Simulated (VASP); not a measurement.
Write the native input for VASP 6.6.1 that does the following.

| Item | Value |
| --- | --- |
| Task | single point |
| Functional | PBE |
| Potentials or basis | VASP PAW PBE potentials, release 64 (Ag, Br) |
| Cutoff | 520 eV |
| k mesh | 4 × 4 × 1 |
| Occupations | gaussian, width 0.1 eV |
| Spin | no spin polarisation |
| Dipole correction | no |
| Further INCAR settings | ALGO = Fast; EDIFF = 1e-06; NBANDS = 56 |

The structure of AgBr lies in POSCAR:

```
AgBr
1.0
   -4.1082460000      0.0000000000      0.0000000000
   -2.0514600000      3.6018860000      0.0000000000
    0.0000000000      0.0000000000    -28.9907950000
Ag Br
5 5
Direct
    0.9495041345      0.9161511497      0.9677470038
    0.5326047240      0.6287208979      0.8566680217
    0.2464802770      0.2845550914      0.7347585673
    0.8556160574      0.0101580117      0.6156096789
    0.5139213409      0.7254046908      0.5034381775
    0.2377847156      0.2753940574      0.9074603508
    0.8573520014      0.0197893548      0.7950796106
    0.5181755280      0.6728463921      0.6759991232
    0.1936867243      0.4086081569      0.5592079831
    0.8787144390      0.0366738425      0.4450562325
```

The cell was built by a generator and needn't be a form met in nature.

One way to write it, as run:

INCAR

```
PREC     = Accurate       # precision mode
ENCUT    = 520            # plane-wave cutoff, eV
EDIFF    = 1E-6           # SCF threshold, eV
ISMEAR   = 0              # smearing method
SIGMA    = 0.1            # smearing width, eV
LREAL    = False          # projectors in reciprocal space
LASPH    = True           # aspherical terms in the spheres
NELM     = 100            # most SCF steps
ALGO     = Fast           # electronic algorithm
ISIF     = 2              # what is computed and relaxed
LWAVE    = False          # write WAVECAR
LCHARG   = False          # write CHGCAR
GGA      = PE             # functional
NBANDS   = 56             # bands
```

KPOINTS

```
regular mesh
0
Gamma
  4 4 1
```

Potentials or basis: VASP PAW PBE potentials, release 64 (Ag, Br).

Run with:

```bash
$ cat potpaw_PBE.64/Ag/POTCAR potpaw_PBE.64/Br/POTCAR > POTCAR
$ mpirun -np 1 vasp_std > vasp.out
```

Results of the run:

```json
{
 "Largest force": "0.937 eV/Å",
 "Band gap on the k mesh": "none (metal or under the smearing width)"
}
```

Caveat: the k mesh is coarse (spacing up to 0.44 Å⁻¹), so the values aren't converged.

It took 7 min on 1 thread of AMD EPYC 9R45 96-Core Processor (Zen 5), with other jobs on the host, peak memory 0.57 GiB.
